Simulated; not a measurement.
WCl₂F₄: competing structures

Level of theory: DFT PBE, scalar-relativistic, plane waves, PAW. All cells share a 420 eV cutoff and Γ-centred k meshes spaced at most about 0.3 Å⁻¹ (2π included). No spin polarisation.

Formation energies are uncorrected and refer to the elements' standard structures at the same level (Cl₂, F₂ as molecules).

Temperature and zero-point effects are left out. Larger cells and other orderings weren't all tried, so the list isn't exhaustive. No dispersion correction is applied, so the spacing and binding between layers, chains or molecules are poorly described (P-1, I4/mmm, P4_2/mnm, Imm2), and this can change margins and order among such cells. These runs have no spin–orbit coupling, which can matter for W. Kohn–Sham gaps at this level usually fall short of measured ones.

Invented guesses were relaxed alike, and ends that match in structure were merged. ΔE counts from the first row. Coordination counts Cl or F atoms around W (for each partner element, those within 1.25 times its shortest distance or 1.15 times the sum of covalent radii, where it is the nearest in units of that sum or under 1.3). The ends were matched against large subsets of the Crystallography Open Database and the Materials Project, so a missing match doesn't prove that a structure is unreported.

| # | reached from | type and space group | atoms | Å³/atom | coordination | ΔE (meV/atom) | gap on mesh (eV) | in databases |
| --- | --- | --- | --- | --- | --- | --- | --- | --- |
| 1 | a cell proposed by chemical analogy | P-1 (No. 2) | 7 | 26.5 | W 6 | 0 | 3.00 | no match |
| 2 | a cell proposed by chemical analogy | I4/mmm (No. 139) | 7 | 27.0 | W 6 | 0 | 2.96 | no match |
| 3 | a cell proposed by chemical analogy | P4_2/mnm (No. 136) | 14 | 29.6 | W 6 | 1 | 3.12 | no match |
| 4 | a cell proposed by chemical analogy | Imm2 (No. 44) | 7 | 29.9 | W 6 | 6 | 2.78 | no match |

The first two are tied within the noise. The first: Space group P-1 (No. 2), triclinic, a = 6.034 Å, b = 6.208 Å, c = 6.379 Å, α = 64.7°, β = 67.7°, γ = 61.9°. Around W lie 4 F at 1.86 Å and 2 Cl at 2.29 Å; around Cl lies 1 W at 2.29 Å; around F on its first site lies 1 W at 1.86 Å; F on its second site is surrounded by 1 W at 1.86 Å. Its energy over the elements is −2.119 eV/atom. A negative formation energy is needed for stability but isn't enough: competing phases decide. An observed structure of this formula, if there is one, may be missing.

```cif
data_structure
_symmetry_space_group_name_H-M 'P-1'
_symmetry_Int_Tables_number 2
_cell_length_a 6.0336
_cell_length_b 6.2085
_cell_length_c 6.3787
_cell_angle_alpha 64.710
_cell_angle_beta 67.721
_cell_angle_gamma 61.887
_cell_volume 185.76
loop_
_atom_site_label
_atom_site_type_symbol
_atom_site_symmetry_multiplicity
_atom_site_Wyckoff_symbol
_atom_site_fract_x
_atom_site_fract_y
_atom_site_fract_z
_atom_site_occupancy
W1 W 1 a 0.00000 0.00000 0.00000 1
Cl1 Cl 2 i 0.24354 0.66838 0.26051 1
F1 F 2 i 0.29350 0.06572 0.79722 1
F2 F 2 i 0.94120 0.22416 0.15410 1
```

The second: Space group I4/mmm (No. 139), tetragonal, a = 6.100 Å, c = 10.143 Å. Around W lie 4 F at 1.86 Å and 2 Cl at 2.29 Å; Cl has 1 W at 2.29 Å; F is surrounded by 1 W at 1.86 Å. Counting Cl or F atoms around W, the first and the second both have W 6. Cells relaxed within their symmetry can be saddle points.
